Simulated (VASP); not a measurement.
# Zn12Cu (a cell with a defect) in VASP: further runs

One crystal, Zn12Cu (a cell with a defect), is run at these levels: PBE; tasks: single point, relaxation of the atoms.

Program: VASP 6.6.1. These are calculated values, not measurements. Logs are shortened: lines on timing, memory, paths and dates and some standing lists are left out, and cuts for length are marked.

### 1 Starting point

The cell holds a defect, 13 atoms: a = 5.320 Å, b = 7.980 Å, c = 4.937 Å, α = 90.00°, β = 90.00°, γ = 120.00°.

The cell was built by a generator and needn't be a form met in nature.

### 2 Single point, PBE

Input file INCAR:

```
PREC = Accurate
ENCUT = 520
EDIFF = 1E-6
ISMEAR = -1
SIGMA = 0.15
LREAL = F
LASPH = T
NELM = 100
ALGO = Fast
ISIF = 2
LWAVE = F
LCHARG = F
GGA = PE
NBANDS = 90
```

Input file KPOINTS:

```
regular mesh
0
Gamma
  2 2 2
```

Input file POSCAR:

```
Zn12Cu
1.0
    5.3200000000      0.0000000000      0.0000000000
   -3.9900000000      6.9108830000      0.0000000000
    0.0000000000      0.0000000000      4.9369600000
Zn Cu
12 1
Direct
   -0.0529326121      0.0146870013     -0.0069929613
    0.2052051538      0.1226998479      0.5464706436
    0.0323263416      0.3509451858      0.2663235242
    0.3092471475      0.6204265226      0.6122522275
   -0.1119739789      0.6265191376     -0.1137278937
    0.0928259095      0.8081108920      0.3379539159
    0.3798382810     -0.0794225084     -0.1493656309
    0.8080691637      0.2780352078      0.7408194274
    0.3659285587      0.3764924750     -0.1071608304
    0.6406183353      0.4796448442      0.4134434307
    0.4881327214      0.6890754518      0.1211104329
    0.6697965414      0.9771770720      0.4303835947
    0.5083605372      0.1794074704      0.1616742192
```

Potentials or basis: VASP PAW PBE potentials, release 64 (Zn, Cu).

Run with:

```bash
cat potpaw_PBE.64/Zn/POTCAR potpaw_PBE.64/Cu/POTCAR > POTCAR
mpirun -np 1 vasp_std > vasp.out
```

OUTCAR:

```text
PREC = Accurate
   ENCUT = 520
   EDIFF = 1E-6
   ISMEAR = -1
   LREAL = F
   LASPH = T
   NELM = 100
   ISIF = 2
   GGA = PE

 ion  position               nearest neighbor table
   1  0.947  0.015  0.993-   2 2.51  12 2.55  11 2.60   9 2.67  13 2.72   6 2.74   7 2.81   3 2.83
                             8 2.84   7 2.84   2 2.99   5 3.00
   2  0.205  0.123  0.546-  13 2.38   9 2.45   6 2.49   1 2.51  12 2.55   7 2.69  10 2.70   3 2.78
                             8 2.96   1 2.99
   3  0.032  0.351  0.266-  13 2.47   9 2.50   4 2.56   8 2.56  11 2.67  12 2.74   2 2.78   8 2.79
                             1 2.83  10 2.84  10 2.95
   4  0.309  0.620  0.612-   7 2.52   9 2.53   3 2.56  11 2.56   5 2.64  11 2.64   6 2.67  12 2.67
                            10 2.70   8 2.77
   5  0.888  0.627  0.886-   9 2.48   7 2.50   6 2.58   4 2.64  10 2.65  11 2.68   8 2.69  10 2.89
                             1 3.00   6 3.01
   6  0.093  0.808  0.338-   2 2.49  10 2.55   5 2.58   4 2.67  12 2.70   1 2.74   7 2.75  13 2.81
                             7 2.86  11 2.91   5 3.01
   7  0.380  0.921  0.851-  13 2.38  12 2.49   5 2.50   4 2.52  11 2.57   8 2.67   2 2.69   6 2.75
                             1 2.81   1 2.84   6 2.86
   8  0.808  0.278  0.741-  13 2.49   3 2.56  12 2.62   7 2.67   5 2.69  10 2.73   9 2.77   4 2.77
                             3 2.79   1 2.84   9 2.93   2 2.96
   9  0.366  0.376  0.893-  13 2.45   2 2.45   5 2.48   3 2.50  11 2.51   4 2.53   1 2.67  10 2.69
                             8 2.77  10 2.87   8 2.93
  10  0.641  0.480  0.413-  13 2.47   6 2.55  11 2.62   5 2.65   9 2.69   2 2.70   4 2.70   8 2.73
                             3 2.84   9 2.87   5 2.89   3 2.95
  11  0.488  0.689  0.121-   9 2.51  12 2.52   4 2.56   7 2.57   1 2.60  10 2.62   4 2.64   3 2.67
                             5 2.68   6 2.91
  12  0.670  0.977  0.430-   7 2.49  11 2.52   2 2.55   1 2.55  13 2.55   8 2.62   4 2.67   6 2.70
                             3 2.74
  13  0.508  0.179  0.162-   7 2.38   2 2.38   9 2.45  10 2.47   3 2.47   8 2.49  12 2.55   1 2.72
                             6 2.81

  LATTYP: Found a simple monoclinic cell.
 ALAT       =     5.3200000000
 B/A-ratio  =     0.9280000000
 C/A-ratio  =     1.3228757068
 COS(beta)  =    -0.1889822292

  Lattice vectors:

 A1 = (   5.3200000000,   0.0000000000,   0.0000000000)
 A2 = (   0.0000000000,   0.0000000000,   4.9369600000)
 A3 = (  -1.3300000000,  -6.9108830000,   0.0000000000)

Analysis of symmetry for initial positions (statically):
=====================================================================
 Subroutine PRICEL returns:
 Original cell was already a primitive cell.

 Routine SETGRP: Setting up the symmetry group for a
 simple monoclinic supercell.

 Subroutine GETGRP returns: Found  1 space group operations
 (whereof  1 operations were pure point group operations)
 out of a pool of  4 trial point group operations.

The static configuration has the point symmetry C_1 .

Analysis of symmetry for dynamics (positions and initial velocities):
=====================================================================
 Subroutine PRICEL returns:
 Original cell was already a primitive cell.

 Routine SETGRP: Setting up the symmetry group for a
 simple monoclinic supercell.

 Subroutine GETGRP returns: Found  1 space group operations
 (whereof  1 operations were pure point group operations)
 out of a pool of  4 trial point group operations.

The dynamic configuration has the point symmetry C_1 .

 Subroutine INISYM returns: Found  1 space group operations
 (whereof  1 operations are pure point group operations),
 and found     1 'primitive' translations

----------------------------------------------------------------------------------------

                                     Primitive cell

  volume of cell :     181.5118

  direct lattice vectors                    reciprocal lattice vectors
     5.320000000  0.000000000  0.000000000     0.187969925  0.108524482  0.000000000
    -3.990000000  6.910883000  0.000000000     0.000000000  0.144699310  0.000000000
     0.000000000  0.000000000  4.936960000     0.000000000  0.000000000  0.202553798

  length of vectors
     5.320000000  7.980000241  4.936960000     0.217048971  0.144699310  0.202553798

[... 43 lines left out ...]
     0.000000000  0.072349655  0.000000000     0.000000000  0.500000000  0.000000000
     0.000000000  0.000000000  0.101276899     0.000000000  0.000000000  0.500000000

  Length of vectors
     0.108524486  0.072349655  0.101276899

  Shift w.r.t. Gamma in fractional coordinates (k-lattice)
     0.000000000  0.000000000  0.000000000

 Subroutine IBZKPT returns following result:
 ===========================================

 Found      8 irreducible k-points:

 Following reciprocal coordinates:
            Coordinates               Weight
  0.000000  0.000000  0.000000      1.000000
  0.500000  0.000000  0.000000      1.000000
  0.000000  0.500000  0.000000      1.000000
  0.500000  0.500000  0.000000      1.000000
  0.000000  0.000000  0.500000      1.000000
  0.500000  0.000000  0.500000      1.000000
  0.000000  0.500000  0.500000      1.000000
  0.500000  0.500000  0.500000      1.000000
   k-points           NKPTS =      8   k-points in BZ     NKDIM =      8   number of bands    NBANDS=     90
   number of dos      NEDOS =    301   number of ions     NIONS =     13
   total plane-waves  NPLWV =  96000
   dimension x,y,z NGX =    40 NGY =   60 NGZ =   40
   dimension x,y,z NGXF=    80 NGYF=  120 NGZF=   80
   ions per type =              12   1
   NGX,Y,Z   is equivalent  to a cutoff of  12.50, 12.50, 13.47 a.u.
   NGXF,Y,Z  is equivalent  to a cutoff of  25.00, 25.00, 26.94 a.u.
 SYSTEM =  unknown system
   PREC   = accura    normal or accurate (medium, high low for compatibility)
   ISTART =      0    job   : 0-new  1-cont  2-samecut
   ICHARG =      2    charge: 1-file 2-atom 10-const
   ISPIN  =      1    spin polarized calculation?
   LNONCOLLINEAR =      F non collinear calculations
   LSORBIT =      F    spin-orbit coupling
   LASPH  =      T    aspherical Exc in radial PAW
   ENCUT  =  520.0 eV  38.22 Ry    6.18 a.u.   9.89 14.84  9.18*2*pi/ulx,y,z
   NELM   =    100;   NELMIN=  2; NELMDL= -5     # of ELM steps
   EDIFF  = 0.1E-05   stopping-criterion for ELM
   LREAL  =      F    real-space projection
   EDIFFG = 0.1E-04   stopping-criterion for IOM
   NSW    =      0    number of steps for IOM
   IBRION =     -1    ionic relax: 0-MD 1-quasi-New 2-CG
   NFREE  =      0    steps in history (QN), initial steepest desc. (CG)
   ISIF   =      2    stress and relaxation
   ISYM   =      2    0-nonsym 1-usesym 2-fastsym
   POTIM  = 0.5000    time-step for ionic-motion
   TEBEG  =    0.0;   TEEND  =   0.0 temperature during run
   PSTRESS=    0.0 pullay stress
   NELECT =     155.0000    total number of electrons
   NUPDOWN=      -1.0000    fix difference up-down
   EMIN   =  10.00;   EMAX   =-10.00  energy-range for DOS
   EFERMI =   0.00;   METHOD = LEGACY
   ISMEAR =    -1;   SIGMA  =   0.15  broadening in eV -4-tet -1-fermi 0-gaus
   EFERMI_NEDOS =   21; number of points for ismear=-14 and -15
   IALGO  =     68    algorithm
   IMIX   =      4    mixing-type and parameters
     AMIX     =   0.40;   BMIX     =  1.00
     AMIX_MAG =   1.60;   BMIX_MAG =  1.00
  volume/ion in A,a.u.               =      13.96        94.22
  Fermi-wavevector in a.u.,A,eV,Ry     =   1.553163  2.935053 32.821557  2.412316
  Thomas-Fermi vector in A             =   2.657434
   LORBIT       =      0    0 simple, 1 ext, 2 COOP (PROOUT), +10 PAW based schemes
   GGA     = PE    functional components
   LHFCALC =     F    Hartree Fock is set to
   AEXX    =    0.0000 exact exchange contribution
   IVDW    =     0    specifies the selected vdW correction
   LEPSILON=     F    determine dielectric tensor
   LRPA    =     F    only Hartree local field effects (RPA)
 non-spin polarized calculation
 RMM-DIIS sequential band-by-band and
  energy-cutoff  :      520.00
  volume of cell :      181.51
 maximum number of plane-waves:      4912
 NGX is ok and might be reduce to    40
   NGX = 19   NGY = 29   NGZ = 19

 number of electron     155.0000018 magnetization

 Free energy of the ion-electron system (eV)
  ---------------------------------------------------
  ext. energy  EPLUGINS =         0.00000000
  ---------------------------------------------------
  free energy    TOTEN  =       -16.97202465 eV

  energy without entropy =      -16.79471337  energy(sigma->0) =      -16.88336901

 E-fermi :   3.6361     XC(G=0): -11.9642

 val. band max:        3.6046963405   @ k =   0.0000   0.0000   0.0000
 cond. band min:       3.8334716390   @ k =   0.0000   0.0000   0.0000
 fundamental gap:      0.2287752985
 Fermi energy:         3.6360868442

 k-point     1 :       0.0000    0.0000    0.0000
  band No.  band energies     occupation
      1      -7.0593      2.00000
      2      -4.8479      2.00000
      3      -4.7862      2.00000
      4      -4.7381      2.00000
      5      -4.7334      2.00000
      6      -4.6866      2.00000
[... 725 lines left out ...]
     88       9.2481      0.00000
     89       9.3813      0.00000
 [bands above 89 left out]

------------------------ aborting loop because EDIFF is reached ----------------------------------------

  FORCE on cell =-STRESS in cart. coord.  units (eV):
  Direction    XX          YY          ZZ          XY          YZ          ZX
  --------------------------------------------------------------------------------------
  -------------------------------------------------------------------------------------
  Total        5.3244808     11.0152121     14.3597879     -0.9795604     -0.1195838     -0.3519192
  in kB       46.9983996     97.2296372    126.7517096     -8.6464339     -1.0555484     -3.1063386
  external PRESSURE =      90.3265822 kB  Pullay stress =       0.0000000 kB

 VOLUME and BASIS-vectors are now :
 -----------------------------------------------------------------------------
  energy-cutoff  :      520.00
  volume of cell :      181.51
      direct lattice vectors                 reciprocal lattice vectors
     5.320000000  0.000000000  0.000000000     0.187969925  0.108524482  0.000000000
    -3.990000000  6.910883000  0.000000000     0.000000000  0.144699310  0.000000000
     0.000000000  0.000000000  4.936960000     0.000000000  0.000000000  0.202553798

 POSITION                                       TOTAL-FORCE (eV/Angst)
 -----------------------------------------------------------------------------------
      4.97980      0.10150      4.90244         0.005257      0.010685     -0.028379
      0.60212      0.84796      2.69790        -0.018965     -0.026259      0.042648
     -1.22830      2.42534      1.31483         0.004193     -0.024337     -0.029989
     -0.83031      4.28770      3.02266        -0.001498      0.010112      0.001924
      2.22449      4.32980      4.37549         0.000827      0.004261     -0.007325
     -2.73053      5.58476      1.66846        -0.009656      0.008430      0.007646
     -1.65236      6.36200      4.19955        -0.018238      0.030334     -0.020924
      3.18957      1.92147      3.65740        -0.005489     -0.010760      0.032324
      0.44453      2.60190      4.40791        -0.016245     -0.009875     -0.008762
      1.49431      3.31477      2.04115         0.002613      0.012754     -0.010903
     -0.15254      4.76212      0.59792         0.002741     -0.004698      0.014046
     -0.33562      6.75316      2.12479         0.012479      0.010735      0.027603
      1.98864      1.23986      0.79818         0.041980     -0.011383     -0.019909
 -----------------------------------------------------------------------------------
    total drift:                                0.000460      0.001057     -0.001196

  FREE ENERGIE OF THE ION-ELECTRON SYSTEM (eV)
  ---------------------------------------------------
  free  energy   TOTEN  =       -16.9720246511 eV

  energy  without entropy=      -16.7947133682  energy(sigma->0) =      -16.88336901
```

Run time: 1.8 min. Hardware: 1 thread of Intel Xeon 6975P-C (Granite Rapids), shared host; peak memory 0.34 GiB.

Results:

- Free energy: -16.9720 eV
- Pressure: 9.0 GPa
- Largest force: 0.054 eV/Å
- Band gap on the k mesh: none (metal or under the smearing width)

Forces on the atoms (eV/Å):
```
Zn   0.005  0.011 -0.028
Zn  -0.019 -0.026  0.043
Zn   0.004 -0.024 -0.030
Zn  -0.001  0.010  0.002
Zn   0.001  0.004 -0.007
Zn  -0.010  0.008  0.008
Zn  -0.018  0.030 -0.021
Zn  -0.005 -0.011  0.032
Zn  -0.016 -0.010 -0.009
Zn   0.003  0.013 -0.011
Zn   0.003 -0.005  0.014
Zn   0.012  0.011  0.028
Cu   0.042 -0.011 -0.020
```

Caveat: the k mesh is coarse (spacing up to 0.68 Å⁻¹), so the values aren't converged.

### 3 Relaxation of the atoms, PBE

Input file INCAR:

```
SYSTEM = Zn12Cu
PREC = Accurate
ENCUT = 520
EDIFF = 1E-6
ISMEAR = -1
SIGMA = 0.15
LREAL = .False.
LASPH = .True.
NELM = 100
ALGO = Fast
ISIF = 2
LWAVE = .False.
LCHARG = .False.
GGA = PE
IBRION = 2
NSW = 45
EDIFFG = -0.08
```

Input file KPOINTS:

```
Automatic mesh
0
Gamma
  2 2 2
  0 0 0
```

Input file POSCAR:

```
Zn12Cu
1.0
    5.3200000000      0.0000000000      0.0000000000
   -3.9900000000      6.9108830000      0.0000000000
    0.0000000000      0.0000000000      4.9369600000
Zn Cu
12 1
Direct
    0.0000000000      0.0000000000      0.0000000000
    0.1666667000      0.2222222000      0.5000000000
    0.0000000000      0.3333333000      0.0000000000
    0.1666667000      0.5555556000      0.5000000000
    0.0000000000      0.6666667000      0.0000000000
    0.1666667000      0.8888889000      0.5000000000
    0.5000000000      0.0000000000      0.0000000000
    0.6666667000      0.2222222000      0.5000000000
    0.5000000000      0.3333333000      0.0000000000
    0.6666667000      0.5555556000      0.5000000000
    0.5000000000      0.6666667000      0.0000000000
    0.6666667000      0.8888889000      0.5000000000
    0.3354419000      0.1104652000      0.2531841000
```

Potentials or basis: VASP PAW PBE potentials, release 64 (Zn, Cu).

Run with:

```bash
cat potpaw_PBE.64/Zn/POTCAR potpaw_PBE.64/Cu/POTCAR > POTCAR
mpirun -np 1 vasp_std > vasp.out
```

Wall time 36 min (1 thread of Intel Xeon 6975P-C (Granite Rapids), shared host); peak memory 0.37 GiB.

The run converged. Its results:

* Free energy: -16.1980 eV
* Energy gained by relaxing: 440.6 meV/atom
* Ionic steps: 40
* Pressure after relaxing: 10.3 GPa
* Largest force after relaxing: 0.067 eV/Å
* Band gap on the k mesh: none (metal or under the smearing width)

Forces in eV/Å, atoms in the order of the input:
```
Zn  -0.008  0.059 -0.008
Zn  -0.023  0.005 -0.036
Zn  -0.002  0.032 -0.050
Zn  -0.015 -0.013  0.006
Zn   0.037 -0.013  0.031
Zn   0.012  0.000  0.001
Zn  -0.008 -0.001  0.041
Zn  -0.042 -0.052  0.000
Zn  -0.016 -0.024  0.012
Zn  -0.021  0.033 -0.020
Zn   0.052  0.034  0.022
Zn   0.011 -0.030  0.024
Cu   0.023 -0.029 -0.024
```

Stress tensor (GPa, compression positive):
```
 6.40  5.09  0.49
 5.09  9.07  0.82
 0.49  0.82 15.35
```

The path:
| step | energy change (eV) | largest force (eV/Å) | pressure (GPa) |
| --- | --- | --- | --- |
| 1 | 0.0000 | 6.9882 | 25.54 |
| 2 | -4.6542 | 2.0436 | 14.22 |
| 3 | -4.7372 | 1.1619 | 14.22 |
| 4 | -4.7388 | 1.2551 | 14.15 |
| 5 | -5.0192 | 0.6340 | 13.26 |
| 6 | -5.0989 | 1.2012 | 12.98 |
| 7 | -5.2843 | 0.5651 | 12.47 |
| 8 | -5.3174 | 0.6796 | 12.22 |
| 9 | -5.4404 | 0.4816 | 11.71 |
| 10 | -5.4693 | 0.4240 | 11.56 |
| 11 | -5.5152 | 0.3056 | 11.40 |
| 12 | -5.5393 | 0.2980 | 11.26 |
| 13 | -5.5731 | 0.1924 | 11.08 |
| 14 | -5.5826 | 0.2103 | 11.00 |
| 15 | -5.6014 | 0.1350 | 10.86 |
| 16 | -5.6025 | 0.1896 | 10.81 |
| 17 | -5.6177 | 0.1239 | 10.72 |
| 18 | -5.6198 | 0.1576 | 10.66 |
| 19 | -5.6262 | 0.1193 | 10.70 |
| 20 | -5.6263 | 0.0906 | 10.65 |
| 21 | -5.6306 | 0.0970 | 10.64 |
| 22 | -5.6367 | 0.2252 | 10.64 |
| 23 | -5.6395 | 0.2052 | 10.60 |
| 24 | -5.6468 | 0.1561 | 10.60 |
| 25 | -5.6564 | 0.1648 | 10.53 |
| 26 | -5.6509 | 0.3697 | 10.63 |
| 27 | -5.6586 | 0.2299 | 10.46 |
| 28 | -5.6623 | 0.1952 | 10.53 |
| 29 | -5.6708 | 0.1771 | 10.52 |
| 30 | -5.6747 | 0.2231 | 10.52 |
| 31 | -5.6756 | 0.1973 | 10.52 |
| 32 | -5.6824 | 0.1706 | 10.49 |
| 33 | -5.6933 | 0.1350 | 10.45 |
| 34 | -5.6943 | 0.1548 | 10.46 |
| 35 | -5.7045 | 0.1369 | 10.44 |
| 36 | -5.7126 | 0.1461 | 10.37 |
| 37 | -5.7133 | 0.1594 | 10.33 |
| 38 | -5.7208 | 0.1028 | 10.34 |
| 39 | -5.7221 | 0.1279 | 10.29 |
| 40 | -5.7273 | 0.0668 | 10.27 |

Final structure:
```
Zn Cu
1.0
     5.32000    0.00000    0.00000
    -3.99000    6.91088    0.00000
     0.00000    0.00000    4.93696
Zn Cu
12 1
Direct
  0.95465 0.98011 0.97521
  0.17932 0.22498 0.60841
  0.02840 0.32058 0.10131
  0.19330 0.58684 0.53293
  0.03761 0.68832 0.06571
  0.02249 0.83785 0.54561
  0.47749 0.97113 0.85199
  0.75499 0.26597 0.57037
  0.58314 0.37605 0.95754
  0.61481 0.51753 0.43125
  0.49548 0.65546 0.97481
  0.62306 0.91643 0.37898
  0.37070 0.10255 0.25908
```

Levels at points of the mesh, in eV from the Fermi level:
```
           k point  band 74  band 75  band 76  band 77  band 78  band 79  band 80  band 81
(0.00, 0.00, 0.00)    -2.13    -0.91    -0.55     0.33     0.45     0.75     1.05     2.07
(0.50, 0.00, 0.00)    -1.25    -1.00    -0.87    -0.79    -0.51    -0.22    -0.06     0.75
(0.00, 0.50, 0.00)    -2.21    -2.06    -1.92    -1.88     0.00     1.53     1.93     2.25
(0.50, 0.50, 0.00)    -1.65    -1.60    -0.30     0.06     0.87     1.34     1.54     2.17
(0.00, 0.00, 0.50)    -2.18    -1.78    -1.40    -1.26    -0.30     0.03     2.17     2.48
(0.50, 0.00, 0.50)    -1.00    -0.82    -0.44    -0.16     1.33     1.50     2.19     2.74
(0.00, 0.50, 0.50)    -1.88    -1.60    -1.27    -1.10    -0.36    -0.06     0.26     0.44
(0.50, 0.50, 0.50)    -2.92    -2.83    -2.10    -2.01     3.90     4.05     4.06     4.35
```

Caveat: the k mesh is coarse (spacing up to 0.68 Å⁻¹), so the values aren't converged; the relaxation stopped at a loose force limit of 0.08 eV/Å, so its end isn't a converged minimum.
